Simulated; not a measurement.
These are results of an electronic-structure code, DFT PBE, scalar-relativistic, plane waves, PAW, and for the lanthanide a 4f-in-core norm-conserving potential, not measurements. All cells share a 660 eV cutoff and Γ-centred k meshes spaced at most about 0.3 Å⁻¹ (about 0.25 or finer for metals, 2π included). No spin polarisation.

Temperature and zero-point effects are left out.

Two forms of SrPr2C2 were relaxed alike.

1.

```yaml
crystal:
  lattice:
    - [4.51540, 0.00000, 0.00000]
    - [-2.25770, 3.91045, 0.00000]
    - [0.00000, 0.00000, 7.07814]
  atoms:
    - { symbol: Sr, position: [0.00000, 0.00000, 0.00000] }
    - { symbol: Pr, position: [0.33333, 0.66667, 0.63616] }
    - { symbol: Pr, position: [0.66667, 0.33333, 0.36384] }
    - { symbol: C, position: [0.00000, 0.00000, 0.59703] }
    - { symbol: C, position: [0.00000, 0.00000, 0.40298] }
```

2.

```yaml
crystal:
  lattice:
    - [4.67256, 0.00000, 0.00000]
    - [0.00000, 1.95950, 8.83192]
    - [0.00000, -1.95950, 8.83192]
  atoms:
    - { symbol: Sr, position: [0.00000, 0.73694, 0.73694] }
    - { symbol: Pr, position: [0.50000, 0.39448, 0.39448] }
    - { symbol: Pr, position: [0.00000, 0.02671, 0.02671] }
    - { symbol: C, position: [0.85950, 0.88477, 0.88477] }
    - { symbol: C, position: [0.14050, 0.88477, 0.88477] }
```

Task: Which is lower in energy, and by how much?

Result: Cell 1 is lower, by 49 meV/atom. Cell 1 has space group P-3m1 (No. 164), 25.0 Å³/atom and no gap on its mesh; cell 2 has space group Amm2 (No. 38), 32.3 Å³/atom and no gap. Counting C atoms around Pr and Sr (those within 1.25 times the shortest such distance or 1.15 times the sum of covalent radii, 1.27 where that leaves under three; a plus sign parts nearer from farther groups; a slash parts the counts of unlike sites), cell 1 has Sr 2, Pr 3+3 and cell 2 has Sr 2, Pr 2/4. Cell 1 and cell 2 both hold C–C pairs. The denser one is the lower, and pressure would at first widen the difference. Even the lower one lies +0.17 eV/atom against the reference forms of the elements (uncorrected), so neither is stable at this level. In cell 1, Sr has 2 C at 2.85 Å and 6 Pr at 3.66 Å; Pr has 3 C at 2.62 Å, 3 C at 3.09 Å, 3 Pr at 3.24 Å and 3 Sr at 3.66 Å; C has 1 C at 1.37 Å, 3 Pr at 2.62 Å and 1 Sr at 2.85 Å. In cell 2, Sr is surrounded by 2 C at 2.69 Å, 2 Sr at 3.92 Å and 6 Pr at 4.13–4.20 Å; Pr on its first site has 4 C at 2.59 Å, 4 C at 3.58 Å, 6 Pr at 3.84–3.92 Å and 4 Sr at 4.13 Å; C is surrounded by 1 C at 1.31 Å, 3 Pr at 2.59 Å and 1 Sr at 2.69 Å; 1 more site not described. Both come from invented guesses. The lowest form computed isn't among them: it has space group Immm (No. 71), 25.1 Å³/atom and lies 74 meV/atom below the best shown.

Cells relaxed within their symmetry can be saddle points. Some structure types and database cells were kept out of the candidates from the start, so a known form may be missing.

The lanthanide is trivalent by construction, without f bands, f moments or other valences.
